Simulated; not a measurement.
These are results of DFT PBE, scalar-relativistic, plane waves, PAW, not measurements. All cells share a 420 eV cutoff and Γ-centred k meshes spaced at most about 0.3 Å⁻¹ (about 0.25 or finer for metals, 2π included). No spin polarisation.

Temperature and zero-point effects are left out.

Two forms of Si4B were relaxed alike.

1.

Space group P2_1/c (No. 14). a = 5.033 Å, b = 4.517 Å, c = 6.209 Å, α = 90.00°, β = 102.74°, γ = 90.00°
```json
{"atom": "Si", "site": "4e", "symmetry": "1", "x": "0.7858", "y": "0.7665", "z": "0.2046"}
{"atom": "Si", "site": "4e", "symmetry": "1", "x": "0.6981", "y": "0.3239", "z": "0.9407"}
{"atom": "B", "site": "2a", "symmetry": "-1", "x": "0.0000", "y": "0.5000", "z": "0.5000"}
```

2.

Space group I4_1/a:1 (No. 88). a = 8.161 Å, b = 8.161 Å, c = 5.114 Å, α = 90.00°, β = 90.00°, γ = 90.00°
| atom | site | symmetry | x | y | z |
| --- | --- | --- | --- | --- | --- |
| Si | 16f | 1 | 0.1848 | 0.0899 | 0.2238 |
| B | 4a | -4.. | 0.0000 | 0.0000 | 0.0000 |

Question: Which form is favoured at zero pressure, and by what margin per atom?

Answer: Cell 2 is lower, by 0.30 eV/atom. Cell 1 has space group P2_1/c (No. 14), 13.8 Å³/atom and no gap on its mesh; cell 2 has Si and B ordered on diamond sites, space group I4_1/a (No. 88), 17.0 Å³/atom and no gap. Counting Si atoms around B (those within 1.25 times the shortest such distance or 1.15 times the sum of covalent radii, 1.27 where that leaves under three), cell 1 has B 6 and cell 2 has B 4. Cell 1 holds Si–Si nets (shortest 2.44 Å); cell 2 holds Si–Si bonds in all directions (shortest 2.37 Å). The lower one is the more open, so pressure narrows the difference. Even the lower one lies +0.14 eV/atom against the reference forms of the elements (uncorrected), so neither is stable at this level. In cell 1, Si on its first site has 1 B at 2.12 Å, 1 B at 2.26 Å and 3 Si at 2.44–2.56 Å; Si on its second site is surrounded by 1 B at 2.08 Å and 3 Si at 2.44–2.56 Å; B has 4 Si at 2.08–2.12 Å and 2 Si at 2.26 Å. In cell 2, Si is surrounded by 1 B at 2.03 Å and 3 Si at 2.37–2.38 Å; B has 4 Si at 2.03 Å. Both come from invented guesses.

Cells relaxed within their symmetry can be saddle points.
